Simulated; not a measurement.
A relaxed cell of NaHgH2 is given with its symmetry left out. The cell was found from a structure generator's guess, not taken from experiment.

Computed with an electronic-structure code, DFT PBE, scalar-relativistic, plane waves, PAW. Cutoff 420 eV, Γ-centred mesh, Gaussian smearing, no spin polarisation.

```yaml
crystal:
  lattice:
    - [3.70385, 0.00000, 0.00000]
    - [0.00000, 3.70385, 0.00000]
    - [0.00000, 0.00000, 6.14172]
  atoms:
    - { symbol: Na, position: [0.00000, 0.00000, 0.50000] }
    - { symbol: Hg, position: [0.00000, 0.00000, 0.00000] }
    - { symbol: H, position: [0.50000, 0.50000, 0.43695] }
    - { symbol: H, position: [0.50000, 0.50000, 0.56305] }
```

Formation energies are uncorrected and refer to the elements' standard structures at the same level (H₂ as a molecule). The references include crystalline Hg.

(1) What space group does it have?

(2) How far does it lie from the elements in energy?

(3) Is it a metal?

(4) From what recipe could a structure generator have reached it?

## Answers

(1) P4/mmm (No. 123). Conventional cell: a = 3.704 Å, c = 6.142 Å. Na is surrounded by 8 H at 2.65 Å and 2 Hg at 3.07 Å; around Hg lie 2 Na at 3.07 Å; H has 1 H at 0.77 Å and 4 Na at 2.65 Å.

(2) +0.13 eV/atom. It can't be a ground state, since the elements alone are lower.

(3) Yes, bands cross the Fermi level on the 12×12×8 mesh.

(4) One such recipe: ordered mixture on the cation sites of caesium chloride (P4/mmm, No. 123). Other recipes can lead to the same cell.

The last run used a 12×12×8 mesh (in the run's order of axes) for its 4-atom cell and Gaussian smearing of 0.10 eV. These runs have no spin–orbit coupling, which can matter for Hg. The cell is a metal run without spin; a magnetic state may lie lower. With hydrogen, zero-point motion can shift formation energies by some tens of meV/atom. Symmetry constrained the relaxation, so the result can be a saddle point.

Wall times with 4 atoms in the input, where recorded: PBE single point, 1.5 s; PBE cell relaxation (2 runs), 30 s to 5 min each. They ran on one thread of AMD EPYC 7R43 (Zen 3). Launch command: `dft run input.yaml --threads 1 --pin off --max-ram 2048MiB --backend cpu --events-out ev --progress --plain --runs-dir out`. This isn't a like-for-like benchmark. The hosts were shared with other jobs. The program was a development build.
